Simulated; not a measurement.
CsI in the CsCl-type structure

**The experiment.** The Crystallography Open Database holds a cell as deposited of cubic CsI (space group Pm-3m), temperature not stated (1963): a = 4.567 Å, 47.62 Å³/atom.

Computed with an electronic-structure code (plane waves, PAW, 420 eV cutoff): PBE, scalar-relativistic, no spin polarisation, 8×8×8 k-mesh, Gaussian smearing of 0.05 eV; PAW files: the program's generated set soft_2.

Space group Pm-3m (No. 221). a = 4.665 Å, b = 4.665 Å, c = 4.665 Å, α = 90.00°, β = 90.00°, γ = 90.00°
```json
{"atom": "Cs", "site": "1a", "symmetry": "m-3m", "x": "0.0000", "y": "0.0000", "z": "0.0000"}
{"atom": "I", "site": "1b", "symmetry": "m-3m", "x": "0.5000", "y": "0.5000", "z": "0.5000"}
```

The start was a prototype's sites filled with these elements; the Crystallography Open Database holds the compound in this structure.

The cell above was scaled in volume, its shape and atoms being fixed by the lattice's symmetry. Energies are counted from the cell above.

The cell is relaxed to zero pressure at this level.

```
V (Å³/atom)  ΔE (meV/atom)  P from the stress (GPa)
     47.983           5.42                     0.65
     48.745           2.80                     0.45
     49.760           0.69                     0.22
     50.776           0.00                     0.01
     51.791           0.57                    -0.18
     52.807           2.24                    -0.35
     54.330           6.58                    -0.56
     55.853          12.76                    -0.74
```

**Question.** Do the energies and the pressures agree? Compare −ΔE/ΔV between neighbouring points (1 meV/Å³ = 0.1602 GPa) with the mean of their pressures.

**Answer.** 
```json
{"interval (Å³/atom)": "47.98 to 48.74", "−ΔE/ΔV (GPa)": "0.6", "mean P (GPa)": "0.6"}
{"interval (Å³/atom)": "48.74 to 49.76", "−ΔE/ΔV (GPa)": "0.3", "mean P (GPa)": "0.3"}
{"interval (Å³/atom)": "49.76 to 50.78", "−ΔE/ΔV (GPa)": "0.1", "mean P (GPa)": "0.1"}
{"interval (Å³/atom)": "50.78 to 51.79", "−ΔE/ΔV (GPa)": "-0.1", "mean P (GPa)": "-0.1"}
{"interval (Å³/atom)": "51.79 to 52.81", "−ΔE/ΔV (GPa)": "-0.3", "mean P (GPa)": "-0.3"}
{"interval (Å³/atom)": "52.81 to 54.33", "−ΔE/ΔV (GPa)": "-0.5", "mean P (GPa)": "-0.5"}
{"interval (Å³/atom)": "54.33 to 55.85", "−ΔE/ΔV (GPa)": "-0.7", "mean P (GPa)": "-0.6"}
```
They differ by 0.00 GPa at most.

**Question.** What do the two routes give for V0, B0 and B0′?

**Answer.** A third-order Birch–Murnaghan fit of the energies: V0 = 50.81 Å³/atom, B0 = 9.9 GPa, B0′ = 5.1. A polynomial of P in ln V, with B = −dP/d ln V at P = 0: V0 = 50.80 Å³/atom, B0 = 9.9 GPa, B0′ = 5.1.

B0·V0 = 9.9 GPa × 50.81 Å³ = 3.13 eV/atom sets the scale: near the minimum ΔE ≈ ½ B0 V0 x², with x = V/V0 − 1, and a pressure of 0.10 GPa squeezes the volume by about 1 %. At the ends of the curve: x = −5.6 % predicts 4.8 meV/atom and the run gives 5.4; x = +9.9 % predicts 15.4 meV/atom and the run gives 12.8. The curve is steeper than the parabola on the compressed side and flatter on the expanded side: the bulk modulus rises with pressure.

**Against experiment.** PBE gives 4.665 Å and 50.78 Å³/atom, +6.6 % in volume (+2.2 % in length) from the database's cell. PBE usually overestimates volumes, but by less than this. The static lattice also lacks zero-point motion and thermal expansion, roughly 2.5 to 6.2 % in volume at 300 K (room temperature assumed) by Grüneisen's rule, γ·3k_BT/(B0·V0) with γ of 1 to 2.5, so its own overestimate is larger than the figure. The database's entry may also be off.

 Scalar-relativistic only: spin–orbit splittings of the heavy atoms' levels are missing.

The energy and stress routes give the same equation of state, so the softness of CsI, with a bulk modulus of 9.9 GPa, is not an artefact of the fit. It follows from the bonding: large, singly charged ions sit far apart, so the Coulomb attraction that holds the lattice together is weak and its curvature small. The asymmetry of the curve has the same origin. Closed-shell repulsion between Cs⁺ and I⁻ rises steeply as their electron clouds overlap on compression, whereas the electrostatic attraction fades slowly on expansion.

The oversized cell probably reflects missing long-range dispersion, which matters unusually much here because both ions are highly polarisable and the lattice is so compliant that a small missing attraction produces a large expansion. The same deficiency would tend to make the computed bulk modulus too low. Since only the CsCl-type arrangement was computed, the curve does not show that it is favoured over rock salt, a balance to which dispersion also contributes.

Run times: 8 of the runs behind this (PBE single point; inputs of 2 atoms) took 2 to 10 s of wall time each (median 2.4 s), on 4 threads of Arm Neoverse N1. Launch command: `dft run input.yaml --threads 4 --pin off --max-ram 7168MiB --backend cpu --events-out ev --progress --plain --runs-dir out`. The hosts were shared, so the times are rough. The program was a development build.
